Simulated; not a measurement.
**Migration: Li started in the widest void in zincblende BAs, 65 atoms, charge +1**

Computed with an electronic-structure code, DFT, PBEsol, PAW, plane waves.

Command:

```sh
dft run in.yaml --threads 8 --pin off --max-ram 118750MiB --runs-dir r --events-out ev --progress --plain --backend cuda --devices 0, --max-vram 170GiB
```

The input less its lattice and atoms:

```yaml
crystal:
  symmetry: { detect: false }
kpoints:
  mp_grid: { grid: [1, 1, 1], shift: [0.25, 0.25, 0.25] }
hamiltonian:
  xc: pbesol
total_charge: 1
scf:
  occupations: { method: fermi_dirac, width: 0.01 }
neb:
  images: 5
  f_tol: 0.06
  max_iterations: 90
  relax_end_points: true
```

First end, relaxed:

```xyz
65
Lattice="9.5358 0.0000 0.0000 0.0000 9.5358 0.0000 0.0000 0.0000 9.5358" Properties=species:S:1:pos:R:3 pbc="T T T"
B     0.0006    9.5327    0.0020
B     9.5343    9.5312    4.7608
B     0.0014    4.7654    9.5343
B     0.0002    4.7648    4.7671
B     4.7682    9.5348    9.5344
B     4.7678    9.5328    4.7671
B     4.7695    4.7665    0.0149
B     4.7657    4.7637    4.7544
B     2.3832    2.3811    9.5344
B     2.3372    2.3336    4.7190
B     2.3444    7.1902    0.0397
B     2.3831    7.1495    4.7655
B     7.1942    2.3405    0.0406
B     7.1521    2.3807    4.7658
B     7.1531    7.1508    9.5357
B     7.1942    7.1905    4.7261
B     2.3782    9.5315    2.3805
B     2.3844    9.5333    7.1503
B     2.3844    4.7652    2.3822
B     2.3717    4.7635    7.1487
B     7.1552    9.5332    2.3825
B     7.1515    9.5347    7.1511
B     7.1516    4.7661    2.3843
B     7.1681    4.7669    7.1516
B     9.5347    2.3760    2.3813
B     9.5357    2.3816    7.1499
B     0.0000    7.1522    2.3819
B     0.0018    7.1494    7.1511
B     4.7674    2.3818    2.3822
B     4.7664    2.3697    7.1491
B     4.7683    7.1496    2.3844
B     4.7691    7.1652    7.1511
As    1.1938    1.1915    1.1914
As    1.1800    1.1774    5.9614
As    1.1841    5.9585    1.2036
As    1.1913    5.9632    5.9567
As    5.9613    1.1808    1.2039
As    5.9650    1.1891    5.9569
As    5.9668    5.9646    1.1969
As    6.0262    6.0239    5.8968
As    3.5738    3.5715    1.1952
As    3.5034    3.5018    5.8870
As    3.5817    8.3545    1.2040
As    3.5736    8.3461    5.9565
As    8.3575    3.5794    1.2044
As    8.3486    3.5715    5.9566
As    8.3464    8.3437    1.1931
As    8.3573    8.3549    5.9647
As    3.5796    1.1769    3.5622
As    3.5743    1.1889    8.3479
As    3.5743    5.9627    3.5738
As    3.5149    6.0230    8.4082
As    8.3447    1.1913    3.5763
As    8.3579    1.1804    8.3438
As    8.3580    5.9584    3.5658
As    8.3501    5.9644    8.3496
As    1.1805    3.5767    3.5627
As    1.1911    3.5718    8.3477
As    1.1937    8.3420    3.5758
As    1.1841    8.3546    8.3438
As    5.9649    3.5717    3.5737
As    6.0272    3.5118    8.4098
As    5.9619    8.3546    3.5663
As    5.9664    8.3473    8.3492
Li    4.7671    4.7614    7.1490
```

The last end differs by the jump below and was relaxed too.

Atom 65 (Li) jumps. The converged band:

```csv
image,path length (Å),energy (eV),x of the mover (Å),y (Å),z (Å)
0,0.00,0.000,4.767,4.761,7.149
1,0.44,0.238,4.995,4.993,7.378
2,0.87,0.482,5.243,5.241,7.626
3,1.19,0.297,5.427,5.424,7.809
4,1.51,-0.173,5.609,5.607,7.992
5,1.83,-0.655,5.790,5.787,8.172
6,2.15,-0.852,5.957,5.954,8.339
```

Highest image (2):

```
B As Li
1.0
     9.53576    0.00000    0.00000
     0.00000    9.53576    0.00000
     0.00000    0.00000    9.53576
B As Li
32 32 1
Cartesian
  9.5320 9.5292 0.0031
  0.0091 0.0063 4.7635
  9.5342 4.7624 9.5335
  9.5357 4.7639 4.7588
  4.7652 9.5314 9.5335
  4.7667 9.5329 4.7588
  4.7420 4.7393 0.0398
  4.7699 4.7671 4.7407
  2.3756 2.3729 9.5312
  2.3911 2.3884 4.7735
  2.3309 7.2029 0.0523
  2.3756 7.1461 4.7580
  7.2057 2.3282 0.0523
  7.1488 2.3729 4.7580
  7.1422 7.1395 9.5246
  7.2057 7.2029 4.7134
  2.3811 0.0063 2.3915
  2.3764 9.5329 7.1491
  2.3764 4.7639 2.3823
  2.3583 4.7671 7.1523
  7.1564 9.5292 2.3786
  7.1511 9.5314 7.1476
  7.1510 4.7624 2.3808
  7.1931 4.7393 7.1244
  0.0091 2.3783 2.3915
  9.5356 2.3736 7.1491
  9.5320 7.1537 2.3786
  9.5342 7.1483 7.1476
  4.7667 2.3736 2.3823
  4.7699 2.3555 7.1523
  4.7652 7.1483 2.3808
  4.7420 7.1904 7.1245
  1.1904 1.1876 1.1951
  1.1990 1.1963 5.9604
  1.1760 5.9591 1.2055
  1.1836 5.9609 5.9512
  5.9619 1.1733 1.2055
  5.9636 1.1809 5.9512
  5.9572 5.9545 1.1946
  6.0168 6.0141 5.8219
  3.5571 3.5543 1.2062
  3.5885 3.5857 5.9709
  3.5792 8.3599 1.2093
  3.5571 8.3568 5.9395
  8.3626 3.5764 1.2093
  8.3595 3.5544 5.9395
  8.3389 8.3362 1.1856
  8.3626 8.3599 5.9616
  3.5780 1.1963 3.5814
  3.5687 1.1809 8.3460
  3.5687 5.9609 3.5661
  3.4395 6.0141 8.3992
  8.3485 1.1876 3.5728
  8.3589 1.1733 8.3443
  8.3589 5.9591 3.5584
  8.3479 5.9545 8.3396
  1.1990 3.5752 3.5814
  1.1836 3.5660 8.3460
  1.1904 8.3458 3.5728
  1.1760 8.3561 8.3443
  5.9636 3.5660 3.5661
  6.0168 3.4367 8.3992
  5.9618 8.3561 3.5584
  5.9572 8.3452 8.3396
  5.2434 5.2406 7.6258
```

What are the barriers forward and back?

0.482 eV forward and 1.335 eV back, at the single k point (¼, ¼, ¼) without its symmetry partners and without charge corrections. The two differ because the ends are different sites or relaxed into different distortions; from the lower end the barrier is the larger one. The one k point singles out an axis, so the ends can be distorted along it and jumps that symmetry makes equal can differ. The highest image climbed; that it is a first-order saddle isn't proved.

Time: 17 s of wall time on one NVIDIA GB200 with 8 processor threads, on a host shared with other runs; peak host memory 2.4 GiB.
